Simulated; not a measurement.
## Relaxing germanium (beta-Sn type)

Computed with DFT, r2SCAN, plane waves (500 eV) with PAW, scalar-relativistic. (PAW data from PBE, frozen cores regenerated.)

k-point mesh 12×12×9, Fermi-Dirac smearing 0.1 eV, no spin polarisation. Cell and atoms relax.

Starting structure:

```
Ge
1.0
    -2.64472    2.64472    1.44401
     2.64472   -2.64472    1.44401
     2.64472    2.64472   -1.44401
Ge
2
Direct
  0.00000 0.00000 0.00000
  0.75000 0.25000 0.50000
```

**Question.** What cell does the relaxation end in?

**Answer.** C2/c with a = 5.138 Å, c = 2.831 Å (c/a = 0.551); 18.68 Å³ per atom against 20.20 at the start (-7.5 %).

**Question.** How much energy does the relaxation gain?

**Answer.** 27.0 meV per atom.

The k-point mesh keeps fewer symmetry operations than the starting structure has, so the cell can leave it.

Run time: the r2SCAN relaxation behind this (2 atoms in its input) took 3.1 min of wall time on one thread of Intel Xeon Platinum 8259CL (Skylake/Cascade Lake). The host was shared, so the time is rough. The program was a development build.
